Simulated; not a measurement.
Theory: DFT PBE, scalar-relativistic, plane waves, PAW. All cells share a 420 eV cutoff and Γ-centred k meshes spaced at most about 0.3 Å⁻¹ (about 0.25 or finer for metals, 2π included). No spin polarisation.

Temperature and zero-point effects are left out.

Question: Order these relaxed structures of Al2W3 by energy, lowest first, with the energy over the lowest of them.
A.

```xyz
5
Lattice="-1.6087 1.6087 7.5639 1.6087 -1.6087 7.5639 1.6087 1.6087 -7.5639" Properties=species:S:1:pos:R:3 pbc="T T T"
Al    0.0000    0.0000    3.0318
Al    0.0000    0.0000   12.0960
W     0.0000    0.0000    0.0000
W     0.0000    0.0000    6.0358
W     0.0000    0.0000    9.0920
```

B.

```xyz
5
Lattice="2.2308 1.2880 4.5613 -2.2308 1.2880 4.5613 0.0000 -2.5760 4.5613" Properties=species:S:1:pos:R:3 pbc="T T T"
Al    0.0000    0.0000    8.2495
Al    0.0000    0.0000    5.4343
W     0.0000    0.0000    2.6138
W     0.0000    0.0000   11.0700
W     0.0000    0.0000    0.0000
```

C.

```xyz
5
Lattice="-1.6540 1.6540 7.1120 1.6540 -1.6540 7.1120 1.6540 1.6540 -7.1120" Properties=species:S:1:pos:R:3 pbc="T T T"
Al    0.0000    0.0000    5.7364
Al    0.0000    0.0000    8.4876
W     0.0000    0.0000    2.8929
W     0.0000    0.0000   11.3310
W     0.0000    0.0000    0.0000
```

Answer: A (0 meV/atom), B (36 meV/atom), C (106 meV/atom). Forms: A I4/mmm; B R-3m; C I4/mmm. Counting all near atoms (those within 1.25 times the shortest distance at each site; a plus sign parts nearer from farther groups; a slash parts the counts of unlike sites): A has Al 8+6, W 14/8+6; B has Al 8+6, W 8+6; C has Al 10+4, W 10+4. All come from invented guesses.

These runs have no spin–orbit coupling, which can matter for W. Cells relaxed within their symmetry can be saddle points. Some candidate types were left out of the draw beforehand, so a known form may be missing.
